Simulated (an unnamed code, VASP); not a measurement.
## Na3H8 in VASP and in the unnamed code

INCAR

```
SYSTEM = Na3H8
PREC = Accurate
ENCUT = 600
EDIFF = 1E-7
ISMEAR = 0
SIGMA = 0.1
LREAL = .FALSE.
LASPH = .TRUE.
NELM = 100
ALGO = Normal
ISIF = 3
LWAVE = .FALSE.
LCHARG = .FALSE.
GGA = PE
IBRION = 2
NSW = 90
EDIFFG = -0.04
```

Contents of KPOINTS:

```
Automatic mesh
0
G
  4 4 4
  0 0 0
```

File POSCAR:

```
Na3H8
1.0
    0.0000000000      3.7473551000      3.7473551000
    3.7473551000      0.0000000000      3.7473551000
    3.7473551000      3.7473551000      0.0000000000
Na H
3 8
Direct
    0.2500000000      0.2500000000      0.2500000000
    0.7500000000      0.7500000000      0.7500000000
    0.0000000000      0.0000000000      0.0000000000
    0.3818439200      0.3818439200      0.3818439200
    0.3818439200      0.3818439200      0.8544682400
    0.3818439200      0.8544682400      0.3818439200
    0.8544682400      0.3818439200      0.3818439200
    0.6181560800      0.6181560800      0.1455317600
    0.6181560800      0.6181560800      0.6181560800
    0.6181560800      0.1455317600      0.6181560800
    0.1455317600      0.6181560800      0.6181560800
```

Input for the unnamed code:

```yaml
crystal:
  lattice:
    - [0.0, 3.7473551, 3.7473551]
    - [3.7473551, 0.0, 3.7473551]
    - [3.7473551, 3.7473551, 0.0]
  atoms:
    - { symbol: Na, position: [0.25, 0.25, 0.25] }
    - { symbol: Na, position: [0.75, 0.75, 0.75] }
    - { symbol: Na, position: [0.0, 0.0, 0.0] }
    - { symbol: H, position: [0.38184392, 0.38184392, 0.38184392] }
    - { symbol: H, position: [0.38184392, 0.38184392, 0.85446824] }
    - { symbol: H, position: [0.38184392, 0.85446824, 0.38184392] }
    - { symbol: H, position: [0.85446824, 0.38184392, 0.38184392] }
    - { symbol: H, position: [0.61815608, 0.61815608, 0.14553176] }
    - { symbol: H, position: [0.61815608, 0.61815608, 0.61815608] }
    - { symbol: H, position: [0.61815608, 0.14553176, 0.61815608] }
    - { symbol: H, position: [0.14553176, 0.61815608, 0.61815608] }
basis:
  ecutwfc: 420
kpoints:
  mp_grid: { grid: [4, 4, 4] }
hamiltonian:
  xc: pbe
scf:
  occupations: { method: gaussian, width: 0.1 }
  lower_state_search: "off"
output:
  forces: true
  stress: true
  eigenvalues: true
relax:
  adjacent_minimum: "off"
  f_tol: 0.04
  max_steps: 70
  cell: { stress_tol: 0.4 }
```

Alike in both runs: task relaxation of cell and atoms; functional PBE; k mesh 4 × 4 × 4; occupations gaussian, width 0.1 eV; no spin polarisation.

```csv
,VASP,unnamed code
version,VASP 6.6.1,unnamed code
potentials or method,"VASP PAW PBE potentials, release 64 (Na_pv, H)","scalar-relativistic, plane waves, PAW"
plane-wave cutoff (eV),600,420
valence electrons in the cell,29,35
```

The unnamed code gave:

```
gap on the k mesh at the Fermi level, each at its own relaxed structure (eV) : none
relaxed volume (Å³/atom)                                                     : 17.31
relaxed cell length with the largest relative difference (Å)                 : 6.458
energy change over the relaxation (meV/atom)                                 : -425
```

**Question.** What did VASP give for the same quantities?

**Answer.** gap on the k mesh at the Fermi level, each at its own relaxed structure (eV): none; relaxed volume (Å³/atom): 16.02; relaxed cell length with the largest relative difference (Å): 6.293; energy change over the relaxation (meV/atom): -420.

A gap of «none» marks a metal or a gap that the smearing closes. One of these differences is far larger than is usual between the two programs; its cause wasn't traced. The two sets of potentials don't hold the same shells in valence.

Caveats: the k mesh is coarse (spacing up to 0.36 Å⁻¹), so the values aren't converged; the volume moved by over 15 %.

Cost of the runs:

- unnamed code: 23 s of wall time on 1 thread of an Intel Xeon Platinum 8259CL (Skylake/Cascade Lake), started by `dft run input.yaml --threads 1 --pin off --max-ram 2048MiB --backend cpu --events-out ev --progress --plain --runs-dir out`.

Each time is that of a single run on a host shared with other jobs, which can slow it. The unnamed code's time covers its whole relaxation, of 14 steps. The unnamed code was a development build.
